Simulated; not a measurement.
The cell below belongs to a search over invented structures; it isn't taken from experiment.

Input and command of a plane-wave DFT calculation:

```yaml
crystal:
  lattice:
    - [4.1215860683, 0.0, 0.0]
    - [-2.0607930342, 3.569398239, 0.0]
    - [0.0, 0.0, 7.2230749505]
  atoms:
    - { symbol: In, position: [0.6666666667, 0.3333333333, 0.7249602665] }
    - { symbol: In, position: [0.6666666667, 0.3333333333, 0.2750397335] }
    - { symbol: Ge, position: [0.0, 0.0, 0.5] }
    - { symbol: O, position: [0.6666666667, 0.3333333333, 0.0] }
basis:
  ecutwfc: 420
kpoints:
  mp_grid: { grid: [12, 12, 6] }
hamiltonian:
  xc: pbe
scf:
  occupations: { method: gaussian, width: 0.1 }
output:
  forces: true
  stress: true
  eigenvalues: true
  write_density: true
  write_potential: true
  elf: true
  volumetric_format: npy
relax:
  adjacent_minimum: "off"
  f_tol: 0.01
  max_steps: 80
  cell: { stress_tol: 0.05 }
```

```bash
dft run input.yaml --threads 1 --pin off --max-ram 2560MiB --backend cpu --events-out ev --progress --plain --runs-dir out
```

Processor: Intel(R) Xeon(R) Processor @ 2.50GHz (Skylake/Cascade Lake), 1 thread, on a host shared with other jobs.

How long does it run, and how much memory does it take?

About 2.9 min, peak memory 0.51 GiB. It solves 28 bands at 76 k points (after reduction by symmetry) with about 2029 plane waves (on the last cell), in 23 SCF iterations over 4 ionic steps.
